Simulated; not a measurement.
**Calculated gradients around a point defect for CdS with Se replacing S**

Defect: Se replacing S, neutral cell, 32 atoms; a supercell of CdS (wurtzite type, P6_3mc) built from an entry of the Crystallography Open Database (COD), with the ions relaxed around the defect (PBE).

Space group P3m1 (No. 156); a = 8.3000, c = 13.4740 Å, γ = 120.00°.

```
site  Wyckoff  site symmetry       x       y       z
 Cd1       1a            3m.  0.0000  0.0000  0.9917
 Cd2       1a            3m.  0.0000  0.0000  0.4989
 Cd3       3d            .m.  0.0006  0.5003  0.9994
 Cd4       3d            .m.  0.9987  0.4993  0.5006
 Cd9       3d            .m.  0.1709  0.8291  0.2523
Cd10       3d            .m.  0.1670  0.8330  0.7481
Cd15       1c            3m.  0.6667  0.3333  0.2496
Cd16       1c            3m.  0.6667  0.3333  0.7511
  Se       1a            3m.  0.0000  0.0000  0.1866
 S18       1a            3m.  0.0000  0.0000  0.6875
 S19       3d            .m.  0.9993  0.4997  0.1877
 S20       3d            .m.  0.9986  0.4993  0.6884
 S25       3d            .m.  0.1673  0.8327  0.4400
 S26       3d            .m.  0.1679  0.8321  0.9361
 S31       1c            3m.  0.6667  0.3333  0.4378
 S32       1c            3m.  0.6667  0.3333  0.9392
```

One atom of each set is listed.

All values are calculated (DFT, r2SCAN, plane waves and PAW, scalar-relativistic, 500 eV cutoff, Γ-centred 3×3×2 k-points, Fermi–Dirac smearing 0.01 eV), not measured.

C_Q = eQV_zz/h, which is 24.18 MHz for Q = 1 b and V_zz = 10²¹ V/m²; η = (V_xx − V_yy)/V_zz.

Moments used: Q(33S) = -69.40 mb. A dash for C_Q marks nuclei without such a moment.

The last gradient column comes from a run on the pure host: its own cell of 4 atoms at the same lattice, r2SCAN, 9×9×5 k-points, ions relaxed with PBE. Small differences can come from the two k-meshes.

(1) List the sites by distance from the defect with their parameters.

Results:

(1) The run is not spin-polarised.

```csv
site,atoms alike,distance (Å),to the next image (Å),V_zz (10²¹ V/m²),η,C_Q (MHz),V_zz (η) in the pure host
Se,1,0.00,8.30,0.76,0.00,–,S -0.051 (0.00)
Cd9,3,2.61,6.35,1.03,0.61,–,0.34 (0.00)
Cd1,1,2.63,8.71,1.99,0.00,–,0.34 (0.00)
S26,3,4.15,7.17,-0.53,0.88,0.885,-0.051 (0.00)
S19,3,4.15,4.15,-0.90,0.60,1.51,-0.051 (0.00)
S25,3,4.18,7.19,-0.41,0.41,0.687,-0.051 (0.00)
Cd16,1,7.58,7.58,-0.018,0.00,–,0.34 (0.00)
S20,3,7.89,7.89,-0.18,0.29,0.304,-0.051 (0.00)
```

The nearest sites are listed, then the nearest (where missing) and the farthest of each element: 8 of 16 sites, with |V_zz| up to 0.67 on the others.

Against the pure host, among the host's own atoms, the gradient tensor moves most on Cd1 at 2.63 Å, by 1.65 along its most changed direction (V_zz from 0.34 to 1.99); on S20, the farthest listed (7.89 Å), it moves by 0.14. On Cd9 and S19 the largest value lies along another axis than in the host, so the two V_zz can't be compared directly.

The impurity has 4 Cd at 2.61–2.63 Å.

The defect repeats with the cell of 32 atoms, so it feels its images. S19, Cd16 and S20 lie about as near to a second image as to the first, so V_zz and η there (zeros too) aren't those beside a lone defect. The relaxation keeps the site symmetry 3m of the start, so the impurity can move only along its axis; a start off the site could end lower. Without spin–orbit coupling (the program notes it for Cd) the gradients can shift by some per cent, and by up to a factor of two, as the program warns. Where η is near 1 the sign of V_zz means little.

Time and hardware: of two timed runs behind this (inputs of 4 to 32 atoms), the shorter took 62 s of wall time and the longer 91 s, on 1 to 4 threads of Arm Neoverse N1 or Arm Neoverse V2. Launch command of the longer: `dft run input.yaml --threads 4 --pin off --max-ram 8192MiB --backend cpu --events-out ev --progress --plain --runs-dir out`. The machines were shared, and the program was a development build.
